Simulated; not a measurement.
**MnO: settings compared**

Launch command:

```bash
dft run input.yaml --threads 1 --pin off --max-ram 2560MiB --backend cpu --events-out ev --progress --plain --runs-dir out
```

The input file (plane waves):

```yaml
crystal:
  lattice:
    - [0.0, 2.38093007, 2.38093007]
    - [2.38093007, 0.0, 2.38093007]
    - [2.38093007, 2.38093007, 0.0]
  atoms:
    - { symbol: Mn, position: [0.0, 0.0, 0.0], spin: 3.9 }
    - { symbol: O, position: [0.25, 0.25, 0.25] }
kpoints:
  mp_grid: { grid: [7, 7, 7], shift: [0, 0, 0] }
magnetization:
  spin_polarized: true
scf:
  occupations: { method: fermi_dirac }
hamiltonian:
  pseudopotentials: { kind: paw }
  xc: pbe
basis:
  ecutwfc: 420
output:
  forces: true
  stress: true
  eigenvalues: true
```

Origin of the cell: a known structure type with other elements, at an estimated volume, so it need not be a known compound.

The smearing width isn't typed, so it takes its default of 0.1 eV.

Output of this run (shortened):

```
SCF iter   1: F=—  HF=-4466.634758 eV  Δρ=1.39e-1  dr2=5.01e0  dr2_m=1.32e0  M=4.754 μB ∫|m|=4.754 μB
SCF iter   2: F=—  HF=-4466.298032 eV  Δρ=8.17e-2  dr2=1.28e0  dr2_m=6.64e-1  M=4.885 μB ∫|m|=4.885 μB  defer=7
SCF iter   3: F=—  HF=-4466.264810 eV  Δρ=2.52e-2  dr2=4.85e-1  dr2_m=4.60e-3  M=4.749 μB ∫|m|=4.749 μB  defer=7
SCF iter   4: F=—  HF=-4466.191828 eV  Δρ=9.20e-3  dr2=3.33e-2  dr2_m=8.57e-3  M=4.903 μB ∫|m|=4.903 μB  defer=11
SCF iter   5: F=—  HF=-4466.186381 eV  Δρ=3.20e-3  dr2=2.50e-3  dr2_m=6.82e-4  M=4.895 μB ∫|m|=4.895 μB  defer=18
[… 2 lines left out …]
SCF iter   8: F=—  HF=-4466.195124 eV  Δρ=1.39e-3  dr2=5.71e-4  dr2_m=8.45e-5  M=4.938 μB ∫|m|=4.938 μB  defer=18
SCF iter   9: F=—  HF=-4466.194986 eV  Δρ=4.54e-4  dr2=5.80e-5  dr2_m=1.88e-5  M=4.938 μB ∫|m|=4.938 μB  defer=18
SCF iter  10: F=—  HF=-4466.195039 eV  Δρ=1.32e-4  dr2=1.74e-6  dr2_m=2.13e-6  M=4.938 μB ∫|m|=4.938 μB  defer=18
SCF iter  11: F=—  HF=-4466.195040 eV  Δρ=1.05e-5  dr2=1.57e-8  dr2_m=9.19e-9  M=4.939 μB ∫|m|=4.939 μB  defer=18
SCF iter  12: F=-4466.195040 eV  HF=-4466.195040 eV  Δρ=2.45e-6  dr2=1.82e-9  dr2_m=4.42e-10  M=4.939 μB ∫|m|=4.939 μB
SCF 1 converged in 12 iterations: F = -4466.195040 eV  dr2 = 1.82e-9
SCF converged after 12 iterations
Magnetization: 4.9385 μB (12.9693 up, 8.0307 down)
Absolute magnetization: 4.9385 μB (∫|ρ↑−ρ↓|, with the PAW one-centre terms)
Spin contamination: 0.0088 ħ² per cell (⟨S²⟩ above its minimum at these occupations)
Per-site moments (μB) at R_I (Å): [(3.921848, 0.850553), (0.216781, 0.850553)]
Free energy (F): -4466.195040 eV
Harris-Foulkes:  -4466.195040 eV  (|F-HF|=1.10e-9)
Internal energy: -4466.175020 eV  (E = F + TS)
E sigma→0 (E₀):  -4466.185030 eV
Entropy (-TS):   -0.020020 eV (-10.010 meV/atom)
Fermi energy:    10.331729 eV
--- Per-component energies (eV) ---
  E_band       = -311.761300
  E_kinetic    = 472.971422
  E_local      = -2621.272565  (includes V_loc(G=0)·N_el)
  E_nonlocal   = 301.515947
  E_hartree    = 1057.184630
  E_xc         = -184.165269
  E_vxc        = -235.200376  (∫ρ·V_xc dr)
  E_paw        = -1464.854307  (= ΣΔE_a)
  E_vpaw       = -344.150129  (= ΣTr[D̂ρ^β])
  E_aug_tail   = 0.002387  (compensation charges beyond the density's cutoff)
  E_ewald      = -2027.557265
  E_smearing   = -0.020020  (= −TS)
  Σ components = -4466.195040   (vs F -4466.195040, Δ=0.00e0)
--- Forces (eV/Å), atoms counted from 1 ---
  atom   1  Mn     0.000000    -0.000000     0.000000
  atom   2  O      0.000000    -0.000000    -0.000000
  max |Σ_I F_I| component: 1.06e-16 eV/Å
--- Stress (GPa, compression-positive) ---
        2.122973      -0.000000      -0.000000
        0.000000       2.122973       0.000000
       -0.000000       0.000000       2.122973
  P = ⅓ Tr σ = 2.1230 GPa (21.230 kbar)
```

The same input was run again with these changes:

1. `kpoints.mp_grid.grid` [7, 7, 7] → [9, 9, 9]
2. `scf.initial_density.chi_scale` default → 0.0
3. `scf.occupations.method` fermi_dirac → tetrahedron_uncorrected; `scf.initial_density.chi_scale` default → 0.1; `scf.mixing.algorithm` default → anderson; `scf.mixing.beta` default → 0.1
4. `basis.ecutwfc` 420 → "520 ev"; `scf.max_iter` default → 75

```
 run            end  SCF iterations  P (GPa)  max force component (eV/Å)  moment (μB)  ΔE(σ→0) (meV/atom)
base      converged              12     2.12                       0.000         4.94                   0
   1      converged              12     2.15                       0.000         4.94               -0.31
   2      converged              11     2.12                       0.000         4.94                0.00
   3      converged              23     3.05                       0.000         5.00               -0.54
   4  input refused               0        –                           –            –                   –
```

Energies are compared only where functional, datasets, charge and starting cell are the same.

Caveats of the base run: one start, so the magnetic state may not be the lowest; the k mesh is coarse if the cell is a metal.

The base run ran for 2.9 s on 1 thread of Arm Neoverse V2 (shared host), peak memory 0.28 GiB, from the program's own first density.
